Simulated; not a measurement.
The calculation used DFT PBE, scalar-relativistic, plane waves, PAW. All cells share a 420 eV cutoff and Γ-centred k meshes spaced about 0.3 Å⁻¹ or finer (0.25 for metals, 2π included). Collinear spin where magnetic atoms keep a moment.

These relaxed cells of AlCu₃N₄ both derive from the rock-salt structure, more or less distorted, and differ in how Al and Cu are arranged on its sites.

Cell 1. (no moments)

Space group P4/mmm (No. 123). a = 2.943 Å, b = 2.943 Å, c = 8.245 Å, α = 90.00°, β = 90.00°, γ = 90.00°
```json
{"atom": "Al", "site": "1a", "symmetry": "4/mmm", "x": "0.0000", "y": "0.0000", "z": "0.0000"}
{"atom": "Cu", "site": "2h", "symmetry": "4mm", "x": "0.5000", "y": "0.5000", "z": "0.7486"}
{"atom": "Cu", "site": "1b", "symmetry": "4/mmm", "x": "0.0000", "y": "0.0000", "z": "0.5000"}
{"atom": "N", "site": "2g", "symmetry": "4mm", "x": "0.0000", "y": "0.0000", "z": "0.2479"}
{"atom": "N", "site": "1c", "symmetry": "4/mmm", "x": "0.5000", "y": "0.5000", "z": "0.0000"}
{"atom": "N", "site": "1d", "symmetry": "4/mmm", "x": "0.5000", "y": "0.5000", "z": "0.5000"}
```

Cell 2. (no moments)

Space group Pm-3m (No. 221). a = 4.145 Å, b = 4.145 Å, c = 4.145 Å, α = 90.00°, β = 90.00°, γ = 90.00°
```csv
atom,site,symmetry,x,y,z
Al,1b,m-3m,0.5000,0.5000,0.5000
Cu,3d,4/mm.m,0.5000,0.0000,0.0000
N,3c,4/mm.m,0.5000,0.5000,0.0000
N,1a,m-3m,0.0000,0.0000,0.0000
```

Problem. Which ordering is lower in energy, and by how much?

Solution. Cell 2 (Pm-3m) is lower; cell 1 (P4/mmm) lies 40 meV/atom higher. Cell 2, 8.9 Å³/atom, no gap on its mesh: Al has 6 N at 2.07 Å; Cu has 6 N at 2.07 Å; around N on a site of symmetry 4/mmm lie 2 Al at 2.07 Å and 4 Cu at 2.07 Å; around N on a site of symmetry m-3m lie 6 Cu at 2.07 Å. Cell 1, 8.9 Å³/atom, no gap on its mesh: Al is surrounded by 6 N at 2.04–2.08 Å; Cu on a site of symmetry 4mm is surrounded by 6 N at 2.05–2.08 Å; Cu on a site of symmetry 4/mmm is surrounded by 6 N at 2.08 Å; N on a site of symmetry 4mm has 1 Al at 2.04 Å and 5 Cu at 2.08 Å; 2 more sites not described.

Trial moments fell under 0.15 μB along the way in P4/mmm; another start might hold them. With atoms moved at random, cell 2 came back. Cell 1 had no clear such test and can be a saddle point. Other orderings may lie lower.

Wall-clock times, where recorded: PBE cell relaxation (3 runs, 8 atoms), 4.3 to 4.4 min each on one thread; PBE phonon run, 11 min on 3 threads. They ran on AMD EPYC (Zen 3). Launch command of the longest: `dft run input.yaml --threads 3 --pin off --max-ram 7680MiB --backend cpu --events-out ev --progress --plain --runs-dir out`. This isn't a like-for-like benchmark. The hosts were shared, and the program was a development build.
